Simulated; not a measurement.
# ScC (rocksalt): equation of state

An exercise on one series of results from a longer session: the logs are not shown, and one member is left open.

Program: an electronic-structure code. Level of theory: DFT PBE, scalar-relativistic, plane waves, PAW. These are calculated values, not measurements.

1 further run of the same task is left out (it didn't finish).

### Starting point

Symmetry: Fm-3m, No. 225, cubic system. Conventional cell: a = 4.681 Å, b = 4.681 Å, c = 4.681 Å, α = 90.00°, β = 90.00°, γ = 90.00°. Sc (site symmetry m-3m) has 6 C at 2.34 Å as nearest neighbours. Around C (site symmetry m-3m) lie 6 Sc at 2.34 Å.

As a file:

```
CELL_PARAMETERS angstrom
0.00000 2.34040 2.34040
2.34040 0.00000 2.34040
2.34040 2.34040 0.00000
ATOMIC_POSITIONS crystal
Sc 0.50000 0.50000 0.50000
C 0.00000 0.00000 0.00000
```

This cell comes from an earlier session at PBE: 12.819 Å³/atom at 0.01 GPa, on a 12×12×12 mesh.

Volume factors to run: 0.980, 1.020, 0.960, 1.040, 1.070, 1.100, 0.945.

The first run:

The input, input.yaml:

```yaml
crystal:
  lattice:
    - [0.0, 2.3246878285, 2.3246878285]
    - [2.3246878285, 0.0, 2.3246878285]
    - [2.3246878285, 2.3246878285, 0.0]
  atoms:
    - { symbol: Sc, position: [0.5, 0.5, 0.5] }
    - { symbol: C, position: [0.0, 0.0, 0.0] }
basis:
  ecutwfc: 420
  ecutrho_ratio: 4
kpoints:
  mp_grid: { grid: [12, 12, 12] }
hamiltonian:
  xc: pbe
scf:
  occupations: { method: gaussian, width: 0.05 }
output:
  forces: true
  stress: true
  eigenvalues: true
```

On the command line:

```sh
dft run input.yaml --threads 2 --pin off --max-ram 2662MiB --backend cpu --events-out ev --progress --plain --runs-dir out
```

Steps of the session up to this table: Volume × 0.980; Volume × 1.020; Volume × 0.960; Volume × 1.040; Volume × 1.070; Scaling the volume by 1.100; At 0.945 of the relaxed volume.

One of the session's tables, all rows but one given; the rest of the session is left out.

It belongs to the step «Energy and pressure against volume». 

| volume (Å³/atom) | energy (meV/atom) | pressure (GPa) |
| --- | --- | --- |
| 12.114 | 20.54 | 9.71 |
| 12.307 | ? | ? |
| 12.563 | 2.59 | 3.24 |
| 12.819 | 0.00 | 0.01 |
| 13.076 | 2.32 | -2.91 |
| 13.332 | 9.11 | -5.56 |
| 13.717 | 26.75 | -9.06 |
| 14.101 | 52.20 | -12.08 |

**Question.** Estimate the row for volume (Å³/atom) = 12.307.

Worked estimate for «energy (meV/atom)». A straight line through the neighbours (12.114, 20.54) and (12.563, 2.59) gives 20.54 + (2.59 − 20.54) × (12.307 − 12.114) / (12.563 − 12.114) = 12.82; a parabola fitted to 3 rows on both sides gives 10.73.

As computed: energy (meV/atom): 10.61; pressure (GPa): 6.80. In «energy (meV/atom)» the line misses by +2.21 and the parabola by +0.12.

Time and hardware: 8 of the runs behind this (PBE single point; inputs of 2 atoms) took 0.63 to 7.5 s of wall time each (median 0.79 s), on 2 threads of Intel Xeon Platinum 8488C (Sapphire Rapids). The hosts were shared with other jobs. The program was a development build.
